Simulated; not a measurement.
Level of theory: DFT PBE, scalar-relativistic, plane waves, PAW. All cells share a 420 eV cutoff and Γ-centred k meshes spaced at most about 0.3 Å⁻¹ (about 0.25 or finer for metals, 2π included). Spin is collinear in cells that carry moments; the others ran without spin or lost their moments.

Each guess is relaxed in cell and atoms at zero pressure, on a coarse mesh first where it starts far from rest and then on a converged one. The steps can't lower the symmetry of the start, but it can rise. Energies are static (0 K, no zero-point motion).

Two unrelaxed guesses for Ta2Ti:

A.

```cif
data_structure
_symmetry_space_group_name_H-M 'P6/mmm'
_symmetry_Int_Tables_number 191
_cell_length_a 4.1868
_cell_length_b 4.1868
_cell_length_c 3.4916
_cell_angle_alpha 90.000
_cell_angle_beta 90.000
_cell_angle_gamma 120.000
_cell_volume 53.00
loop_
_atom_site_label
_atom_site_type_symbol
_atom_site_symmetry_multiplicity
_atom_site_Wyckoff_symbol
_atom_site_fract_x
_atom_site_fract_y
_atom_site_fract_z
_atom_site_occupancy
Ti1 Ti 1 a 0.00000 0.00000 0.00000 1
Ta1 Ta 2 c 0.33333 0.66667 0.00000 1
```

B.

```cif
data_structure
_symmetry_space_group_name_H-M 'Fd-3m:1'
_symmetry_Int_Tables_number 227
_cell_length_a 7.2852
_cell_length_b 7.2852
_cell_length_c 7.2852
_cell_angle_alpha 90.000
_cell_angle_beta 90.000
_cell_angle_gamma 90.000
_cell_volume 386.66
loop_
_atom_site_label
_atom_site_type_symbol
_atom_site_symmetry_multiplicity
_atom_site_Wyckoff_symbol
_atom_site_fract_x
_atom_site_fract_y
_atom_site_fract_z
_atom_site_occupancy
Ti1 Ti 8 a 0.50000 0.00000 0.50000 1
Ta1 Ta 16 d 0.12500 0.62500 0.12500 1
```

Problem. Where do they end, and which end is lower?

Solution. B ends lower, by 271 meV/atom. A: P6/mmm at 17.7 Å³/atom → P6/mmm at 19.1 Å³/atom; B: Fd-3m at 16.1 Å³/atom → Fd-3m (cubic Laves (C15) type) at 19.2 Å³/atom. Counting all near atoms (those within 1.25 times the shortest distance at each site; a plus sign parts nearer from farther groups), the end of A has Ta 8, Ti 8 and the end of B has Ta 6+6, Ti 16. End of A. Conventional cell: a = 4.928 Å, c = 2.719 Å. Ti has 2 Ti at 2.72 Å and 6 Ta at 2.85 Å; around Ta lie 5 Ta at 2.72–2.85 Å and 3 Ti at 2.85 Å. End of B. Conventional cell: a = 7.718 Å. Ta is surrounded by 6 Ta at 2.73 Å and 6 Ti at 3.20 Å; around Ti lie 12 Ta at 3.20 Å and 4 Ti at 3.34 Å.

Ends held by symmetry can be saddle points. Neither end is the lowest form computed: that has Ti and Ta ordered on fcc sites, space group Immm (No. 71) and lies 139 meV/atom below the better end. Even the lowest of the cells shown lies +0.27 eV/atom against the elements. These runs have no spin–orbit coupling, which can matter for Ta. Another magnetic order may lie lower. Some types were kept out of the candidates beforehand, so the set may lack a known form.
